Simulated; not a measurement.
**Two states of Gd$_{2}$Ir$_{3}$**

```
CELL_PARAMETERS angstrom
-0.00442 3.88476 3.88000
3.88181 -0.00247 3.87805
3.88656 3.88756 -0.00722
ATOMIC_POSITIONS crystal
Gd 0.96630 0.00479 0.01408
Gd 0.25269 0.21537 0.21122
Ir 0.66096 0.58131 0.63120
Ir 0.64255 0.60294 0.09266
Ir 0.63576 0.10616 0.58864
```

Single point with PBE. Cutoff 420 eV, PAW datasets, 4×4×4 (shifted by 0, 0, 0.5 steps) k mesh, gaussian filling (width 0.0114 eV).

State A: Gd1 up, Gd2 up (collinear spin). State B: Gd1 up, Gd2 down (collinear spin).

Q: Which state is lower, and how do they differ?

A: State A is lower by 7.4 meV an atom at zero smearing. So small a gap isn't resolved on this mesh where a state is a metal.

```json
{"state": "A", "free energy (meV/atom)": "0.0", "largest moment in a small sphere (μB)": "7.02", "net moment (μB/cell)": "13.51", "gap on mesh (eV)": "metal", "pressure (GPa)": "-10.3", "largest force (eV/Å)": "1.34"}
{"state": "B", "free energy (meV/atom)": "7.4", "largest moment in a small sphere (μB)": "6.95", "net moment (μB/cell)": "0.62", "gap on mesh (eV)": "metal", "pressure (GPa)": "-10.3", "largest force (eV/Å)": "1.35"}
```

Origin: a cell with a point defect, so it need not be a known compound. Caveats: the k mesh is coarse if the cell is a metal; atoms or cell far from equilibrium; f shells without a U or exact exchange are poorly placed.

Time and hardware: of two timed runs behind this (inputs of 5 atoms), the shorter took 40 s of wall time and the longer 44 s, on one thread (processor not recorded). The program was a development build.
